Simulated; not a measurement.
**AgPt from its elements: all-electron against pseudopotential results**

```yaml
crystal:
  lattice:
    - [1.40736, 0.81254, 4.78469]
    - [-1.40736, 0.81254, 4.78469]
    - [0.00000, -1.62508, 4.78469]
  atoms:
    - { symbol: Ag, position: [0.00000, 0.00000, 0.00000] }
    - { symbol: Pt, position: [0.50000, 0.50000, 0.50000] }
```

The cell comes from a relaxation on PAW files under the same functional, begun from a database entry that needn't be the ground state.

Level of theory: DFT with PBE, scalar-relativistic, in the program; a Γ-centred 17×17×17 k mesh, Fermi–Dirac smearing of 0.05 eV, no spin polarisation. LAPW: all electrons, basis error target 0.5 meV/atom; PAW: frozen-core files, cutoff 420 eV; crystal datasets: all electrons, by PAW datasets that the program makes for each cell.

The elements are taken as Ag fcc, Pt fcc, each relaxed on PAW files under the same functional and computed by the same method as the compound; zero-point and thermal terms are left out.

Spin–orbit coupling is left out, which matters for the heavy atoms.

(1) What is the formation energy by LAPW, and how far do the other methods lie from it?

(2) Give the LAPW value for one formula unit in kJ/mol.

(3) How does the cell move when LAPW relaxes it further?

## Answers

(1) -0.051 eV/atom; PAW +0.2 meV/atom; crystal datasets -0.1 meV/atom. The compound is bound against these elements; other compounds of the system weren't compared.

(2) -0.051 eV/atom × 2 atoms × 96.485 kJ/(mol·eV) = -9.8 kJ/mol, at zero temperature and without zero-point motion.

(3) The volume goes from 16.414 to 16.409 Å³/atom (-0.03 %).

Cost: 4 timed runs behind this (inputs of 2 atoms) took 8.4 s to 4.3 min of wall time each, on 2 threads of Arm Neoverse V2. Launch command: `dft run input.yaml --threads 2 --pin off --max-ram 5120MiB --backend cpu --events-out ev --progress --plain --runs-dir out`. The hosts were shared with other jobs. The program was a development build.
